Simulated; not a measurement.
An input:

```yaml
crystal:
  lattice:
    - [0.0, 2.4921339022, 2.4921339022]
    - [2.4921339022, 0.0, 2.4921339022]
    - [2.4921339022, 2.4921339022, 0.0]
  atoms:
    - { symbol: Sn, position: [0.0, 0.0, 0.0] }
hamiltonian:
  xc: revpbe
  pseudopotentials:
    kind: paw
    paw:
      Sn: "pseudopotentials/Sn.paw"
basis:
  ecutwfc: 420
  fft_grid_basis: typed
kpoints:
  mp_grid: { grid: [13, 13, 13], shift: [0, 0, 0] }
magnetization:
  spin_polarized: false
scf:
  occupations: { method: fermi_dirac, width: 0.1 }
  lower_state_search: "off"
output:
  stress: true
```

Terminal output

```
Engine: dft, aarch64-unknown-linux-gnu
Pseudopotentials: kind: paw
Pseudopotential: Sn, paw, valence charge 14, recommended cutoff 420 eV (normal) 
Functional definition: revPBE
  parameter kappa = 1.245
  parameter beta = 0.06672455060314922
  exchange = pbe_x(kappa = kappa, mu = beta*pi^2/3)
  correlation = pbe_c(beta = beta)
Crystal: 1 atoms, lattice volume = 30.956 Å³
Basis set: ecut = 420 eV, 609 PW (Γ)
Bands: 11, of which v1, the nominal top of the filled ones, is band 7 counted from 1 (6 counted from 0)
Symmetry: 48 space group operations
Space group: Fm-3m (ITA 225), of the structure as read, at distance tolerance 3.1e-5 Å
k-points: 84 of 2197
Non-local potential: Sn, projectors of the file, l = 0: 2, l = 1: 2, l = 2: 2, l = 3: 2
PAW form: soft (Blöchl's): semilocal exchange-correlation on the pseudo side does not see the compensation charge
PAW frozen core: Sn, regenerated for the run's functional, and the local potential with it (the file was generated under x = pbe(κ = 0.804, μ = 0.2195149727645171), c = pbe(β = 0.06672455060314922))
PAW one-centre angular grid: Sn, 590 points (default); XC on 64 Gauss nodes
Initial density: superposition of atomic densities (neutral atoms: chi_scale 0, normalization atom), corrected by the library's trained network
Initial wavefunctions: pseudopotential atomic-orbital guess
Functional: x = revpbe(κ = 1.245, μ = 0.2195149727645171), c = pbe(β = 0.06672455060314922)
SCF iter   1: F=—  HF=-6030.225699 eV  |F-HF|=—  |Δ(HF+E_count)|=         —  Δρ=1.68e-3  dr2=5.70e-4  ethr=1.77e-3  ⟨swp⟩=5.0  Hψ=5331  notcnv=0
SCF iter   2: F=—  HF=-6030.224987 eV  |F-HF|=—  |Δ(HF+E_count)|=   7.12e-4  Δρ=6.32e-4  dr2=8.36e-5  ethr=4.07e-6  ⟨swp⟩=2.0  Hψ=2099  notcnv=0
SCF iter   3: F=—  HF=-6030.225036 eV  |F-HF|=—  |Δ(HF+E_count)|=   4.86e-5  Δρ=2.34e-4  dr2=1.28e-5  ethr=5.97e-7  ⟨swp⟩=1.9  Hψ=1140  notcnv=0
iter 4 did not close the SCF: its close was put off for the readings that it lacked (scf_convergence_deferred on its scf_iter line)
SCF iter   4: F=-6030.225046 eV  HF=-6030.225046 eV  |F-HF|=8.41e-8  |Δ(HF+E_count)|=   9.95e-6  Δρ=1.77e-5  dr2=5.93e-8  ethr=9.12e-8  ⟨swp⟩=2.2  Hψ=1159  notcnv=0
iter 5 did not close the SCF: its close was put off for the readings that it lacked (scf_convergence_deferred on its scf_iter line)
SCF iter   5: F=-6030.225046 eV  HF=-6030.225046 eV  |F-HF|=1.54e-9  |Δ(HF+E_count)|=   3.31e-8  Δρ=2.14e-6  dr2=1.78e-9  ethr=4.24e-10  ⟨swp⟩=2.0  Hψ=1495  notcnv=0
SCF iter   6: F=-6030.225046 eV  HF=-6030.225046 eV  |F-HF|=5.46e-12  |Δ(HF+E_count)|=  9.45e-10  Δρ=1.28e-7  dr2=2.44e-12  ethr=1.27e-11  ⟨swp⟩=1.9  Hψ=2916  notcnv=0
SCF 1 converged in 6 iterations: F = -6030.225046 eV  dr2 = 2.44e-12
SCF converged after 6 iterations
Free energy (F): -6030.225046 eV
Harris-Foulkes:  -6030.225046 eV  (|F-HF|=5.46e-12)
Internal energy: -6030.206547 eV  (E = F + TS)
E sigma→0 (E₀):  -6030.215796 eV
Entropy (-TS):   -0.018499 eV (-18.499 meV/atom)
Fermi energy:    9.225464 eV
--- Per-component energies (eV) ---
  E_band       = -103.968928
  E_kinetic    = 184.143276
  E_local      = -912.511622  (includes V_loc(G=0)·N_el)
  E_nonlocal   = -33.383078
  E_hartree    = 552.291508
  E_xc         = -382.654006
  E_vxc        = -94.807704  (∫ρ·V_xc dr)
  E_paw        = -4140.027686  (= ΣΔE_a)
  E_vpaw       = -351.992805  (= ΣTr[D̂ρ^β])
  E_aug_tail   = -0.000000  (compensation charges beyond the density's cutoff)
  E_ewald      = -1298.083955
  E_core_change = 0.019018  (= ΣΔE_core)
  E_smearing   = -0.018499  (= −TS)
  E_closure    = 0.000000  (closes the sum)
  Σ components = -6030.225046   (vs F -6030.225046, Δ=0.00e0)
--- Stress (GPa, compression-positive) ---
       -2.784444      -0.000000      -0.000000
        0.000000      -2.784444       0.000000
        0.000000      -0.000000      -2.784444
  P = ⅓ Tr σ = -2.7844 GPa (-27.844 kbar)
```

Launched by

```sh
dft run input.yaml --threads 2 --pin off --max-ram 5120MiB --backend cpu --events-out ev --progress --plain --runs-dir out
```

On 2 threads of Arm Neoverse V2 (shared host) this took about 0.67 s of wall time and 1.2 s of CPU time.
